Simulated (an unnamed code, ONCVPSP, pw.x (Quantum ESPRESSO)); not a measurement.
## What a changed setting does to a pw.x run (sc Al)

Potential: optimised norm-conserving Vanderbilt (ONCV), ONCVPSP 4.0.1.1 (patched build), PBE; core [Ne], reference 3s2 3p1; waves: 3s: rc 2.10 bohr, ncon 3, nbas 8, qcut 3.4 1/bohr, 3 projectors, debl 1.9 Ha; 3p: rc 2.05 bohr, ncon 4, nbas 8, qcut 3.6 1/bohr, 2 projectors, debl 1.6 Ha; d scattering state at 0.38 Ha: rc 2.00 bohr, ncon 3, nbas 7, qcut 4.7 1/bohr, 3 projectors, debl 1.6 Ha; local part: polynomial inside 1.35 bohr (lpopt 5, dvloc0 0 Ha); core correction: none.

The reference run (k-mesh 12³, cutoffs 35/140 Ry, Fermi–Dirac 0.01 Ry, mixing_beta 0.4, conv_thr 1e-9, no spin) gives 0.67 GPa at 20.086 Å³/atom, where all-electron LAPW gives 0.26 GPa. This run, with its own iteration cap, changes ecutwfc (ecutrho with it) to 8, a wrong or extreme entry chosen on purpose.

```
&control
  calculation='scf', prefix='x', pseudo_dir='./', outdir='./tmp', tstress=.true., disk_io='none'
/
&system
  ibrav=0, nat=1, ntyp=1, ecutwfc=8, ecutrho=32, nbnd=8,
  occupations='smearing', smearing='fd', degauss=0.01
/
&electrons
  conv_thr=1e-09, mixing_beta=0.4, electron_maxstep=70
/
ATOMIC_SPECIES
Al 1.0 Al.UPF
CELL_PARAMETERS angstrom
  2.71830272 0.00000000 0.00000000
  0.00000000 2.71830272 0.00000000
  0.00000000 0.00000000 2.71830272
ATOMIC_POSITIONS crystal
Al 0.0000 0.0000 0.0000
K_POINTS automatic
12 12 12 0 0 0
```

```bash
pw.x < Al.scf.in > Al.scf.out
```

Task: How does the run end?

Result: It converges in 5 iterations; the free energy moves by +136.6 meV/atom and the pressure by -3.04 GPa. The result is not a property of the crystal.

```
Message from routine setup:
     using ibrav=0 with symmetry is DISCOURAGED, use correct ibrav instead
     lattice parameter (alat)  =       5.1368  a.u.
     unit-cell volume          =     135.5470 (a.u.)^3
     number of electrons       =         3.00
     number of Kohn-Sham states=            8
     kinetic-energy cutoff     =       8.0000  Ry
     charge density cutoff     =      32.0000  Ry
     scf convergence threshold =      1.0E-09
     Exchange-correlation= PBE
     number of k points=    84  Fermi-Dirac smearing, width (Ry)=  0.0100
     iteration #  1     ecut=     8.00 Ry     beta= 0.40
     total energy              =      -4.11248123 Ry
     estimated scf accuracy    <       0.00364616 Ry
     iteration #  2     ecut=     8.00 Ry     beta= 0.40
     total energy              =      -4.11255014 Ry
     estimated scf accuracy    <       0.00122437 Ry
     iteration #  3     ecut=     8.00 Ry     beta= 0.40
     total energy              =      -4.11258812 Ry
     estimated scf accuracy    <       0.00000971 Ry
     iteration #  4     ecut=     8.00 Ry     beta= 0.40
     total energy              =      -4.11258841 Ry
     estimated scf accuracy    <       0.00000014 Ry
     iteration #  5     ecut=     8.00 Ry     beta= 0.40
     the Fermi energy is     5.6475 ev
!    total energy              =      -4.11258842 Ry
     estimated scf accuracy    <          3.7E-10 Ry
     smearing contrib. (-TS)   =      -0.00229083 Ry
     The total energy is F=E-TS. E is the sum of the following terms:
     one-electron contribution =       2.35699719 Ry
     hartree contribution      =       0.03081360 Ry
     xc contribution           =      -1.52702903 Ry
     ewald contribution        =      -4.97107935 Ry
     convergence has been achieved in   5 iterations
          total   stress  (Ry/bohr**3)                   (kbar)     P=      -23.69
     Message from routine punch:
     Nothing written, as per user request (disk_io='none')
```

The run took about 0.7 s on one core of a shared host (Neoverse-N1, 64 threads, 124 GiB, load 62).

Quantum ESPRESSO was version 7.5.
